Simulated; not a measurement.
Theory: DFT PBE, scalar-relativistic, plane waves, PAW. Settings: cutoff 420 eV, Γ-centred meshes spaced at most about 0.3 Å⁻¹, and about 0.25 Å⁻¹ or finer for metals (2π included), Gaussian smearing. No spin polarisation.

Each guess is relaxed in cell and atoms at zero pressure, on a coarse mesh first where it starts far from rest and then on a converged one. The steps can't lower the symmetry of the start, but it can rise. Energies are static (0 K, no zero-point motion).

Two unrelaxed guesses for TiGe8Mo3:

A.

```
CELL_PARAMETERS angstrom
5.03477 0.00000 0.00000
0.00000 5.03477 0.00000
0.00000 0.00000 8.77794
ATOMIC_POSITIONS crystal
Ti 0.00000 0.00000 0.00000
Ge 0.00000 0.00000 0.66167
Ge 0.00000 0.50000 0.16167
Ge 0.50000 0.00000 0.16167
Ge 0.50000 0.50000 0.66167
Ge 0.00000 0.00000 0.33833
Ge 0.00000 0.50000 0.83833
Ge 0.50000 0.00000 0.83833
Ge 0.50000 0.50000 0.33833
Mo 0.00000 0.50000 0.50000
Mo 0.50000 0.00000 0.50000
Mo 0.50000 0.50000 0.00000
```

B.

```
CELL_PARAMETERS angstrom
4.54480 -4.61928 0.00000
4.54480 4.61928 0.00000
0.00000 0.00000 5.29947
ATOMIC_POSITIONS crystal
Ti 0.00000 0.00000 0.50000
Ge 0.83263 0.83263 0.00000
Ge 0.33263 0.33263 0.50000
Ge 0.66737 0.16737 0.25000
Ge 0.16737 0.66737 0.75000
Ge 0.33263 0.83263 0.25000
Ge 0.83263 0.33263 0.75000
Ge 0.16737 0.16737 0.00000
Ge 0.66737 0.66737 0.50000
Mo 0.50000 0.50000 0.00000
Mo 0.00000 0.50000 0.25000
Mo 0.50000 0.00000 0.75000
```

Question: Where do they end, and which end is lower?

Answer: A ends lower, by 41 meV/atom. A: P4/mmm at 18.5 Å³/atom → P4/mmm at 15.6 Å³/atom; B: C222 at 18.5 Å³/atom → C222 at 15.7 Å³/atom. Counting Ge atoms around Mo and Ti (those within 1.25 times the shortest such distance or 1.15 times the sum of covalent radii, 1.27 where that leaves under three), the end of A and the end of B both have Ti 10, Mo 10. The end of B holds Ge–Ge chains (shortest 2.59 Å); in the end of A the shortest Ge–Ge distance is 2.69 Å, near bonding range too. End of A. Conventional cell: a = 4.729 Å, c = 8.349 Å. Ti has 10 Ge at 2.72–2.81 Å and 4 Mo at 3.34 Å; Ge on a site of symmetry 4mm is surrounded by 5 Ge at 2.73–2.78 Å, 4 Mo at 2.73 Å, 1 Ti at 2.81 Å and 4 Ge at 3.34 Å; around Mo on a site of symmetry mmm lie 10 Ge at 2.72–2.82 Å and 4 Mo at 3.34 Å; 3 more sites not described. End of B. Conventional cell: a = 8.720 Å, b = 8.808 Å, c = 4.904 Å. Ti has 4 Ge at 2.63 Å, 6 Ge at 2.82–2.96 Å and 4 Mo at 3.30 Å; Ge on a site of symmetry 2 has 2 Ge at 2.59 Å, 2 Mo at 2.68 Å, 3 Ge at 2.80–2.90 Å, 2 Ti at 2.82 Å, 1 Mo at 2.96 Å and 4 Ge at 3.31–3.35 Å; around Mo on a site of symmetry 222 lie 4 Ge at 2.63 Å, 6 Ge at 2.83–2.96 Å and 4 Mo at 3.36 Å; 3 more sites not described.

Cells without such a test can be saddle points. Shaken at random and relaxed again, the end of B came back. Neither end is the lowest form computed: that has space group Pmmm (No. 47) and lies 9 meV/atom below the better end. Some candidate types were left out of the draw beforehand, so a known form may be missing.
